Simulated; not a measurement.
**Ta2Si2Ge: competing structures**

All numbers below come from an electronic-structure code, DFT PBE, scalar-relativistic, plane waves, PAW. All cells share a 420 eV cutoff and Γ-centred k meshes spaced at most about 0.3 Å⁻¹ (about 0.25 or finer for metals, 2π included). No spin polarisation.

The zero of energy is the elements' standard structures at the same level; no fitted shifts are applied.

Temperature and zero-point effects are left out. The comparison covers the computed candidates alone. These runs have no spin–orbit coupling, which can matter for Ta.

Invented guesses were relaxed alike, and ends that match in structure were merged. ΔE counts from the first row. Coordination counts Ge or Si atoms around Ta (for each partner element, those within 1.25 times its shortest distance or 1.15 times the sum of covalent radii, where it is the nearest in units of that sum or under 1.3; a plus sign parts groups by distance over the sum of covalent radii). The ends were matched against large subsets of the Crystallography Open Database and the Materials Project, so a missing match doesn't prove that a structure is unreported.

| # | reached from | type and space group | atoms | Å³/atom | coordination | ΔE (meV/atom) | gap on mesh (eV) | in databases |
| --- | --- | --- | --- | --- | --- | --- | --- | --- |
| 1 | a relaxed cell, shaken at random and relaxed again | Cm (No. 8) | 5 | 16.8 | Ta 6 | 0 | 0.00 | no match |
| 2 | random cell | P-3m1 (No. 164) | 5 | 16.8 | Ta 6 | 127 | 0.00 | no match |
| 3 | Sr2CoN2 type (I4/mmm) | I4/mmm (No. 139) | 5 | 19.8 | Ta 5 | 192 | 0.00 | no match |
| 4 | random cell | P-6m2 (No. 187) | 5 | 17.7 | Ta 4 | 361 | 0.00 | no match |
| 5 | random cell | P4/mmm (No. 123) | 5 | 23.6 | Ta 4+4 | 907 | 0.00 | no match |

The lowest: Space group Cm (No. 8), monoclinic, a = 4.896 Å, b = 3.310 Å, c = 10.437 Å, β = 96.2°. Ta on its first site has 3 Si at 2.62 Å, 3 Ge at 2.74–2.78 Å and 4 Ta at 2.95 Å; Ta on its second site is surrounded by 3 Si at 2.62 Å, 3 Ge at 2.75–2.76 Å and 4 Ta at 2.95 Å; around Si on its first site lie 1 Si at 2.33 Å and 3 Ta at 2.62 Å; Si on its second site has 1 Si at 2.33 Å and 3 Ta at 2.62 Å; Ge is surrounded by 6 Ta at 2.74–2.78 Å, 4 Ge at 2.95 Å and 2 Ge at 3.31 Å. Its energy over the elements is −0.09 eV/atom. A negative formation energy is needed for stability but isn't enough: competing phases decide. An observed structure of this formula, if there is one, may be missing.

```cif
data_structure
_symmetry_space_group_name_H-M 'Cm'
_symmetry_Int_Tables_number 8
_cell_length_a 4.8955
_cell_length_b 3.3096
_cell_length_c 10.4367
_cell_angle_alpha 90.000
_cell_angle_beta 96.199
_cell_angle_gamma 90.000
_cell_volume 168.11
loop_
_atom_site_label
_atom_site_type_symbol
_atom_site_symmetry_multiplicity
_atom_site_Wyckoff_symbol
_atom_site_fract_x
_atom_site_fract_y
_atom_site_fract_z
_atom_site_occupancy
Ta1 Ta 2 a 0.47908 0.00000 0.70320 1
Ta2 Ta 2 a 0.37879 0.00000 0.29718 1
Si1 Si 2 a 0.97057 0.00000 0.11226 1
Si2 Si 2 a 0.88725 0.00000 0.88786 1
Ge1 Ge 2 a 0.78832 0.00000 0.49950 1
```

The second: Space group P-3m1 (No. 164), trigonal, a = 3.012 Å, c = 10.684 Å. Around Ta lie 3 Si at 2.63 Å, 3 Ge at 2.81 Å and 6 Ta at 3.01 Å; Si has 1 Si at 2.32 Å, 3 Ta at 2.63 Å and 6 Si at 3.01 Å; around Ge lie 6 Ta at 2.81 Å and 6 Ge at 3.01 Å. Counting Ge or Si atoms around Ta, the first and the second both have Ta 6. The first and the second both hold Si–Si pairs. Shaken at random and relaxed again, row 2 falls into row 1, 127 meV/atom lower, so it is a saddle point or a shallow minimum. Cells without such a test can be saddle points.

Space group P-3m1 (No. 164). a = 3.012 Å, b = 3.012 Å, c = 10.684 Å, α = 90.00°, β = 90.00°, γ = 120.00°
```json
{"atom": "Ta", "site": "2d", "symmetry": "3m.", "x": "0.3333", "y": "0.6667", "z": "0.7070"}
{"atom": "Si", "site": "2c", "symmetry": "3m.", "x": "0.0000", "y": "0.0000", "z": "0.1085"}
{"atom": "Ge", "site": "1b", "symmetry": "-3m.", "x": "0.0000", "y": "0.0000", "z": "0.5000"}
```

Some structure types and database cells were kept out of the candidates from the start, so a known form may be missing.
